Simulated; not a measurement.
Computed with DFT PBE, scalar-relativistic, plane waves, PAW. Settings: cutoff 420 eV, Γ-centred meshes spaced at most about 0.3 Å⁻¹, and about 0.25 Å⁻¹ or finer for metals (2π included), Gaussian smearing. No spin polarisation.

Temperature and zero-point effects are left out.

Question: Which of these relaxed structures of Sn2TeS3 is the lowest in energy?
A.

```xyz
6
Lattice="5.1303 0.0000 0.0000 -2.5651 4.4429 0.0000 0.0000 0.0000 7.7536" Properties=species:S:1:pos:R:3 pbc="T T T"
Sn    0.0000    2.9620    2.3751
Sn    2.5651    1.4810    5.3785
Te    0.0000    0.0000    3.8768
S     1.2826    2.2215    0.0000
S     2.5651    0.0000    0.0000
S    -1.2826    2.2215    0.0000
```

B.

```xyz
6
Lattice="3.5084 0.0000 0.0000 0.0000 3.5084 0.0000 0.0000 0.0000 10.6745" Properties=species:S:1:pos:R:3 pbc="T T T"
Sn    0.0000    0.0000    3.5414
Sn    0.0000    0.0000    7.1331
Te    0.0000    0.0000    0.0000
S     1.7542    1.7542    1.8924
S     1.7542    1.7542    5.3372
S     1.7542    1.7542    8.7821
```

C.

```xyz
6
Lattice="3.7424 2.1607 3.6515 -3.7424 2.1607 3.6515 0.0000 -4.3214 3.6515" Properties=species:S:1:pos:R:3 pbc="T T T"
Sn    0.0000    0.0000    7.5619
Sn    0.0000    0.0000    3.3928
Te    0.0000    0.0000    0.0000
S    -1.8712    1.0803    1.8258
S     1.8712    1.0803    1.8258
S     0.0000   -2.1607    1.8258
```

D.

```xyz
6
Lattice="2.4723 1.4274 7.4509 -2.4723 1.4274 7.4509 0.0000 -2.8548 7.4509" Properties=species:S:1:pos:R:3 pbc="T T T"
Sn    0.0000    0.0000    2.0127
Sn    0.0000    0.0000   20.3399
Te    0.0000    0.0000   11.1763
S    -1.2361   -0.7137    7.4509
S     1.2361   -0.7137    7.4509
S     0.0000    1.4274    7.4509
```

Answer: C. The next of these, B, lies 64 meV/atom higher. Forms: C R-3m; B P4/mmm; A P-3m1; D R-3m. All come from invented guesses. The lowest form computed isn't among them: it has space group P-3m1 (No. 164), 24.2 Å³/atom and lies 113 meV/atom below the best shown.

For metals, differences of a few meV/atom aren't resolved. Spin–orbit coupling, which can matter for Te, is left out. Cells relaxed within their symmetry can be saddle points. Some candidate types were left out of the draw beforehand, so a known form may be missing.
